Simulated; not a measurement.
**WBr4 with different potentials**

System: WBr4, a cell derived from the structure in space group 12 by a strain and random displacements, 10 atoms in the cell.

```
W Br
1.0
    -0.02448   -6.74345   -0.05230
    -6.10723   -3.39406   -0.06004
    -0.64760   -3.42398   -6.39156
W Br
2 8
Cartesian
  -0.8142 -9.5395 -4.9778
  -0.7392 -5.5416 -4.8795
  -4.9182 -9.3147 -0.6489
  -2.2432 -9.1943 -3.1273
  -2.1879 -5.8901 -3.0798
  -4.8859 -5.7610 -0.5139
  -2.3294 -4.2449 -6.1281
  -5.1876 -7.4991 -3.8632
  -5.5056 -10.8807 -4.0554
  -2.1439 -7.5217 -5.9151
```

All runs use r²SCAN; k-mesh 2×2×2 Γ-centred; Fermi–Dirac smearing of 0.15 eV; no spin polarisation; no spin–orbit coupling. The program's pressures include its basis correction.

| run | pressure (GPa) | Fz on Br5 (eV/Å) |
| --- | --- | --- |
| built-in PAW hard set, 700 eV | 7.59 | 1.748 |
| built-in PAW soft set 1, 500 eV | 7.65 | 1.762 |
| unnamed code hand-made PAW, 950 eV | 7.62 | 1.754 |

Problem. What does the all-electron calculation give for these quantities?

Solution. All-electron LAPW, inner shells by Dirac's equation: pressure 7.60 GPa, Fz on Br5 1.749 eV/Å. All forces:

```csv
atom,Fx (eV/Å),Fy (eV/Å),Fz (eV/Å)
W1,0.767,0.247,-0.513
W2,0.496,0.216,-0.604
Br3,0.364,0.310,-0.418
Br4,-0.633,-0.553,1.327
Br5,-1.014,0.469,1.749
Br6,0.838,-0.189,-1.205
Br7,-1.722,0.536,-0.969
Br8,0.724,-0.112,0.943
Br9,0.789,-0.809,0.607
Br10,-0.610,-0.114,-0.917
```

The k-mesh is coarse, so these values belong to this mesh and can lie far from the converged ones. Potentials made with PBE were used with another functional (at least in: built-in PAW hard set, 700 eV).
